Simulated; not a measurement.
Hf3TiO8 on the sites of polar orthorhombic HfO2 (relaxed group P1): a field-response calculation (clamped ions) (r2SCAN). The cell was relaxed beforehand with r2SCAN.

Input file:
```yaml
crystal:
  lattice:
    - [5.0616747581, -0.076221406, 0.0461491241]
    - [-0.0773462889, 5.0501035917, 0.3634902823]
    - [0.0480112558, 0.3770120686, 5.3031879603]
  atoms:
    - { symbol: Hf, position: [0.2887119074, 0.2398773637, 0.0382262427] }
    - { symbol: Hf, position: [0.2108512793, 0.6786353517, 0.4670973539] }
    - { symbol: Hf, position: [0.7120830932, 0.2314033039, 0.5377481832] }
    - { symbol: Ti, position: [0.7865131077, 0.7108379056, 0.9464147114] }
    - { symbol: O, position: [0.0295915426, 0.3778048012, 0.3071322628] }
    - { symbol: O, position: [0.0456359656, 0.8790198958, 0.1068645229] }
    - { symbol: O, position: [0.4821261346, 0.4944230608, 0.716982922] }
    - { symbol: O, position: [0.5553962778, 1.0001092667, 0.8819031058] }
    - { symbol: O, position: [0.4382061188, 1.0176640818, 0.3750348361] }
    - { symbol: O, position: [0.5362357155, 0.5127083763, 0.2071962185] }
    - { symbol: O, position: [0.984346114, 0.4183002021, 0.8013850959] }
    - { symbol: O, position: [0.9303027436, 0.8912163903, 0.6140145447] }
kpoints:
  mp_grid: { grid: [4, 4, 4] }
hamiltonian:
  xc: r2scan
scf:
  occupations: { method: fixed }
dielectric: {}
```

Question: It ran on 1 × NVIDIA H100 80GB HBM3 with 2 threads of AMD EPYC 7R13 Processor (Zen 3), with other jobs on the host. About how long did it take, and what peak of host memory did it reach?

Answer: About 2 min, with a peak of 6 GiB.

Output, abridged:
```
Pseudopotential: Hf, paw, valence charge 26, recommended cutoff 500 eV (meta_gga)
Pseudopotential: Ti, paw, valence charge 12, recommended cutoff 500 eV (meta_gga)
Pseudopotential: O, paw, valence charge 6, recommended cutoff 500 eV (meta_gga)
Functional definition: r2SCAN
Crystal: 12 atoms, lattice volume = 134.821 Å³
Basis set: ecut = 500 eV, 3423 PW (Γ)
Bands: 83, of which v1, the nominal top of the filled ones, is band 69 counted from 1 (68 counted from 0)
Symmetry: 1 space group operations
k-points: 36 of 64 (time reversal used)
SCF iter   1: HF=-54275.209470 eV  Δρ=1.64e-2  dr2=4.21e-1
SCF iter   2: HF=-54275.366157 eV  Δρ=7.03e-3  dr2=4.12e-2
SCF iter   3: HF=-54275.364519 eV  Δρ=3.78e-3  dr2=1.03e-2
SCF iter   4: HF=-54275.365533 eV  Δρ=1.46e-3  dr2=2.25e-3
SCF iter   5: HF=-54275.364549 eV  Δρ=2.29e-4  dr2=4.58e-5
SCF iter   6: HF=-54275.364189 eV  Δρ=1.05e-4  dr2=1.09e-5
SCF iter   7: HF=-54275.364600 eV  Δρ=4.92e-5  dr2=3.81e-6
SCF iter   8: HF=-54275.364599 eV  Δρ=2.55e-5  dr2=9.10e-7
SCF iter   9: HF=-54275.364599 eV  Δρ=8.62e-6  dr2=1.19e-7
SCF iter  10: HF=-54275.364599 eV  Δρ=3.32e-6  dr2=1.34e-8
SCF iter  11: HF=-54275.364599 eV  Δρ=1.05e-6  dr2=1.62e-9
SCF iter  12: HF=-54275.364599 eV  Δρ=3.29e-7  dr2=1.47e-10
SCF iter  13: HF=-54275.364599 eV  Δρ=2.17e-7  dr2=5.28e-11
SCF 1 converged in 13 iterations: F = -54275.364599 eV  dr2 = 5.28e-11
SCF 1 converged in 5 iterations: F = -54275.130942 eV  dr2 = 6.85e-8
SCF converged after 13 iterations
Free energy (F): -54275.364599 eV
Fermi energy:    12.538697 eV
--- Dielectric response (ions clamped): 3 representative field directions + reference, inside a basis on a mesh of 216 k-points ---
  ε∞ (high-frequency dielectric tensor):
        5.087753    -0.014896    -0.022658
       -0.014896     4.994849    -0.083750
       -0.022658    -0.083750     4.702385
  Born effective charges Z* (e; rows j = field, columns β = displacement):
    site 0:
         5.69797   -0.14637   -0.35732
        -0.51231    5.51530    0.03019
        -0.28891    0.00454    4.98798
    site 1:
         5.49374   -0.27413    0.08506
         0.00945    5.26334   -0.06520
        -0.30593   -0.04470    4.90180
    site 2:
         5.14981    0.24996    0.21607
         0.41594    5.46006   -0.20389
         0.37234   -0.27923    4.88899
    site 3:
         5.50798    0.06133   -0.02764
        -0.01654    5.26433   -0.30456
         0.13776   -0.21252    4.78666
    site 4:
        -2.85204   -0.38575    0.70526
        -0.46345   -2.45198   -0.45884
         0.73582   -0.30321   -2.61871
    site 5:
        -2.93622   -1.23683   -1.11589
        -1.00564   -2.54321   -0.07842
        -1.23427   -0.25240   -2.39915
    site 6:
        -2.73572    0.50486   -0.25175
         0.41581   -2.35613    0.16028
        -0.25195    0.22040   -2.58497
    site 7:
        -2.75026    1.51826    0.56031
         1.27856   -3.16146    0.24350
         0.54647    0.18529   -2.02728
    site 8:
        -2.66352   -1.20513   -0.79775
        -1.04544   -3.09938    0.28468
        -0.78873    0.20292   -2.33423
    site 9:
        -2.79877   -0.61090    0.48514
        -0.58724   -2.46428    0.38026
         0.48385    0.35133   -2.69670
    site 10:
        -2.66869    0.47601   -0.29756
         0.50583   -2.63774   -0.17520
        -0.30347   -0.10362   -2.43241
    site 11:
        -2.44428    1.04869    0.79606
         1.00502   -2.78885    0.18720
         0.89702    0.23121   -2.47198
  ε∞ is read to err by 1.4e-2, Z* by 1.5e-1 e
```

The clamped-ion dielectric constant comes out as a tensor with principal values 4.68, 5.02, 5.09. Born charges, averaged over directions: Hf +5.17 to +5.40, Ti +5.19, O -2.70 to -2.56 e. The program notes that the ground state's band table doesn't vouch for all the bands that the response reads.

No spin polarisation and no zero-point or thermal motion; the cell was built from a prototype and may be hypothetical.
